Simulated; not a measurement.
# ScF3: rattling a relaxed structure

The cell was reached from a generator's guess, though it ends in a space group that the Crystallography Open Database lists for this formula.

The calculation used an electronic-structure code, DFT PBE, scalar-relativistic, plane waves, PAW. Settings: cutoff 420 eV, Γ-centred mesh 6×6×6 on the computed 4-atom cell, Gaussian smearing of 0.02 eV; no spin polarisation.

The cell below (4 atoms, space group Pm-3m (No. 221)) is relaxed within its symmetry.

```
Sc F
1.0
     4.06318    0.00000    0.00000
     0.00000    4.06318    0.00000
     0.00000    0.00000    4.06318
Sc F
1 3
Direct
  0.50000 0.50000 0.50000
  0.00000 0.50000 0.50000
  0.50000 0.00000 0.50000
  0.50000 0.50000 0.00000
```

For the test a repeat of it with 8 atoms (edges 4.06, 4.06, 8.13 Å) was strained at random (σ = 1.5 % a component), the atoms were moved at random (σ = 0.10 Å), and all was relaxed again on a coarse 4×4×2 mesh (in the run’s order of axes) with 0.10 eV smearing, with no symmetry imposed.

Problem. What happens?

Solution. It returns, within 1 meV/atom of the unmoved cell on that mesh and with the same symmetry when read at 0.1 Å (Cmmm at 0.01 Å, so small strains and shifts remain). No instability shows in this cell; modes of other wave vectors, which need another repeat, aren't tested.

Wall time of the runs, where recorded: PBE single point (8 atoms), 3.6 s; PBE cell relaxation (2 runs, 4 to 8 atoms), 3.8 to 71 s each. They ran on one thread of Arm Neoverse V1. Launch command: `dft run input.yaml --threads 1 --pin off --max-ram 2560MiB --backend cpu --events-out ev --progress --plain --runs-dir out`. Each time covers all that its run computed. The hosts were shared, and the program was a development build.
